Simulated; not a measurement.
The elements of this relaxed trial crystal are hidden behind letters.

```
lattice vectors (Å)
   4.3861    0.0000    0.0000
  -2.1930    3.7984    0.0000
   0.0000    0.0000   21.6733
fractional positions
X 0.6667 0.3333 0.1665
X 0.6667 0.3333 0.8334
X 0.3333 0.6667 0.3334
X 0.3333 0.6667 0.6665
Z 0.6667 0.3333 0.5004
Z 0.3333 0.6667 0.0004
Q 0.6667 0.3333 0.2914
Q 0.6667 0.3333 0.6248
Q 0.6667 0.3333 0.9583
Q 0.3333 0.6667 0.1248
Q 0.3333 0.6667 0.4583
Q 0.3333 0.6667 0.7914
```

Theory: DFT PBE, scalar-relativistic, plane waves, PAW. Cutoff 420 eV, Γ-centred 12×12×2 mesh (12-atom cell), Gaussian smearing of 0.02 eV, no spin polarisation.

| Quantity | Value |
| --- | --- |
| Space group | P6_3mc (No. 186) |
| Conventional cell | a = 4.386 Å, c = 21.673 Å |
| Volume per atom | 30.09 Å³ |
| Density | 4.50 g/cm³ |
| Formation energy | −0.160 eV/atom |
| Gap on the 12×12×2 mesh of the 12-atom cell | 0.32 eV |

Energies are uncorrected and count from the elements' standard states at the same level.

**Question.** X is a p-block element of period 3, Z is a p-block element of period 4 and Q is a p-block element of period 5. Which elements are they?

**Answer.** X = Al, Z = Ga, Q = Sb, so the formula is Al2GaSb3. Density times volume gives a mean mass of 4.50 × 30.09/1.6605 = 81.5 u per atom, and this set has 81.5 u. Al on its first site has 4 Sb at 2.69–2.71 Å; Ga is surrounded by 4 Sb at 2.69–2.70 Å; Sb on its first site has 4 Al at 2.69–2.71 Å; 3 more sites not described. Other sets within the hints have nearly the same mass, so mass alone doesn't settle it; this one was computed.

Spin–orbit coupling, which can matter for Sb, is left out. Kohn–Sham gaps at this level usually fall short of measured ones. The missing spin–orbit coupling can work the other way here. A structure relaxed within its symmetry needn't be a true minimum.

Wall times with 12 atoms in the input, where recorded: PBE single point, 1.8 s; PBE cell relaxation, 23 s. They ran on 4 threads of AMD EPYC 9R45 (Zen 5). Launch command: `dft run input.yaml --threads 4 --pin off --max-ram 8192MiB --backend cpu --events-out ev --progress --plain --runs-dir out`. This isn't a like-for-like benchmark. The hosts were shared with other jobs. The program was a development build.
